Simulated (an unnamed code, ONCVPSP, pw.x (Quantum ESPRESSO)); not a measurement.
## pw.x on bcc Si: one setting changed

Potential: optimised norm-conserving Vanderbilt (ONCV), ONCVPSP 4.0.1.1 (patched build), LDA (Perdew-Wang 92); core [Ne], reference 3s2 3p2; waves: 3s: rc 1.65 bohr, ncon 4, nbas 8, qcut 4 1/bohr, 2 projectors, debl 0.5 Ha; 3p: rc 1.70 bohr, ncon 4, nbas 9, qcut 4.7 1/bohr, 1 projector; local part: polynomial inside 0.82 bohr (lpopt 5, dvloc0 6 Ha); core correction: Teter function, fcfact 2.75, rcfact 1.2.

The reference run (k-mesh 15³, cutoffs 60/240 Ry, Fermi–Dirac 0.01 Ry, mixing_beta 0.4, conv_thr 1e-9, no spin) gives 1.02 GPa at 14.087 Å³/atom, where all-electron LAPW gives 0.22 GPa. This run, with its own iteration cap, changes nbnd to 5.

```
&control
  calculation='scf', prefix='x', pseudo_dir='./', outdir='./tmp', tstress=.true., disk_io='none'
/
&system
  ibrav=0, nat=1, ntyp=1, ecutwfc=60, ecutrho=240, nbnd=5,
  occupations='smearing', smearing='fd', degauss=0.01
/
&electrons
  conv_thr=1e-09, mixing_beta=0.4, electron_maxstep=50
/
ATOMIC_SPECIES
Si 1.0 Si.UPF
CELL_PARAMETERS angstrom
  -1.52143303 1.52143303 1.52143303
  1.52143303 -1.52143303 1.52143303
  1.52143303 1.52143303 -1.52143303
ATOMIC_POSITIONS crystal
Si 0.0000 0.0000 0.0000
K_POINTS automatic
15 15 15 0 0 0
```

```bash
pw.x < Si.scf.in > Si.scf.out
```

Question: How does the run end?

Answer: It converges in 6 iterations; the free energy moves by +0.0 meV/atom and the pressure by +0.00 GPa. The result is that of the reference run.

```
Message from routine setup:
     using ibrav=0 with symmetry is DISCOURAGED, use correct ibrav instead
     lattice parameter (alat)  =       4.9798  a.u.
     unit-cell volume          =      95.0638 (a.u.)^3
     number of electrons       =         4.00
     number of Kohn-Sham states=            5
     kinetic-energy cutoff     =      60.0000  Ry
     charge density cutoff     =     240.0000  Ry
     scf convergence threshold =      1.0E-09
     Exchange-correlation= SLA  PW   NOGX NOGC
     number of k points=   120  Fermi-Dirac smearing, width (Ry)=  0.0100
     iteration #  1     ecut=    60.00 Ry     beta= 0.40
     total energy              =      -8.18480565 Ry
     estimated scf accuracy    <       0.00362029 Ry
     iteration #  2     ecut=    60.00 Ry     beta= 0.40
     total energy              =      -8.18440797 Ry
     estimated scf accuracy    <       0.00109880 Ry
     iteration #  3     ecut=    60.00 Ry     beta= 0.40
     total energy              =      -8.18447181 Ry
     estimated scf accuracy    <       0.00000598 Ry
     iteration #  4     ecut=    60.00 Ry     beta= 0.40
     c_bands:  1 eigenvalues not converged
     c_bands:  1 eigenvalues not converged
     c_bands:  1 eigenvalues not converged
     total energy              =      -8.18447403 Ry
     estimated scf accuracy    <       0.00000006 Ry
     iteration #  5     ecut=    60.00 Ry     beta= 0.40
     total energy              =      -8.18447406 Ry
     estimated scf accuracy    <          2.0E-09 Ry
     iteration #  6     ecut=    60.00 Ry     beta= 0.40
     the Fermi energy is    10.7679 ev
!    total energy              =      -8.18447406 Ry
     estimated scf accuracy    <          1.3E-10 Ry
     smearing contrib. (-TS)   =      -0.00181175 Ry
     The total energy is F=E-TS. E is the sum of the following terms:
     one-electron contribution =       4.71819648 Ry
     hartree contribution      =       0.02835177 Ry
     xc contribution           =      -2.80297105 Ry
     ewald contribution        =     -10.12623951 Ry
     convergence has been achieved in   6 iterations
          total   stress  (Ry/bohr**3)                   (kbar)     P=       10.24
     Message from routine punch:
     Nothing written, as per user request (disk_io='none')
```

The run took about 6.6 s on one core of a shared host (Neoverse-N1, 64 threads, 124 GiB, load 56).

The version of Quantum ESPRESSO was 7.5.
